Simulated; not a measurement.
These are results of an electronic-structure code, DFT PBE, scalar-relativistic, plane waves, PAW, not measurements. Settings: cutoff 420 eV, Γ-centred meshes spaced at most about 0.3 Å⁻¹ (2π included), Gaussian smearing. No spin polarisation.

Temperature and zero-point effects are left out.

Two forms of Be2ZnSO3 were relaxed alike.

A.

```yaml
crystal:
  lattice:
    - [2.64388, -3.34990, 0.00000]
    - [2.64388, 3.34990, 0.00000]
    - [-1.41374, 0.00000, 5.52477]
  atoms:
    - { symbol: Be, position: [0.41710, 0.01131, 0.54766] }
    - { symbol: Be, position: [0.01131, 0.41710, 0.54766] }
    - { symbol: Zn, position: [0.66096, 0.66096, 0.88046] }
    - { symbol: S, position: [0.78080, 0.78080, 0.28963] }
    - { symbol: O, position: [0.72698, 0.28830, 0.67520] }
    - { symbol: O, position: [0.28830, 0.72698, 0.67520] }
    - { symbol: O, position: [0.11455, 0.11455, 0.38420] }
```

B.

```yaml
crystal:
  lattice:
    - [4.49000, 0.00000, 0.00000]
    - [-0.97030, 4.55501, 0.00000]
    - [-0.70954, -1.75624, 4.29464]
  atoms:
    - { symbol: Be, position: [0.85444, 0.59105, 0.33187] }
    - { symbol: Be, position: [0.93027, 0.93176, 0.97913] }
    - { symbol: Zn, position: [0.47711, 0.97888, 0.47434] }
    - { symbol: S, position: [0.41882, 0.26425, 0.96496] }
    - { symbol: O, position: [0.76581, 0.77530, 0.62942] }
    - { symbol: O, position: [0.07301, 0.76938, 0.18436] }
    - { symbol: O, position: [0.73054, 0.18936, 0.18592] }
```

Problem. Which form is favoured at zero pressure, and by what margin per atom?

Solution. A is lower, by 34 meV/atom. A has space group Cm (No. 8), 14.0 Å³/atom and a gap of 2.52 eV on its mesh; B has space group P1 (No. 1), 12.5 Å³/atom and a gap of 2.20 eV. Counting O atoms around Be, S and Zn (those within 1.25 times the shortest such distance or 1.15 times the sum of covalent radii; a plus sign parts nearer from farther groups), A has Be 3, Zn 2, S 1 and B has Be 2+1, Zn 2+1, S 1. The lower one is the more open, so pressure narrows the difference. In A, Be is surrounded by 2 O at 1.55 Å and 1 O at 1.66 Å; Zn has 2 O at 1.93 Å and 1 S at 2.26 Å; S has 1 O at 1.71 Å and 1 Zn at 2.26 Å; around O on a site of symmetry 1 lie 2 Be at 1.55 Å and 1 Zn at 1.93 Å; 1 more site not described. In B, Be on its first site has 2 O at 1.53–1.54 Å and 1 O at 1.69 Å; Zn has 2 O at 1.93–1.95 Å, 1 O at 2.23 Å and 1 S at 2.33 Å; around S lie 1 O at 1.78 Å, 1 Be at 2.26 Å and 1 Zn at 2.33 Å; around O on its first site lie 2 Be at 1.53–1.54 Å and 1 Zn at 1.95 Å; 3 more sites not described. Both come from invented guesses.

Kohn–Sham gaps at this level usually fall short of measured ones. Cells relaxed within their symmetry can be saddle points.
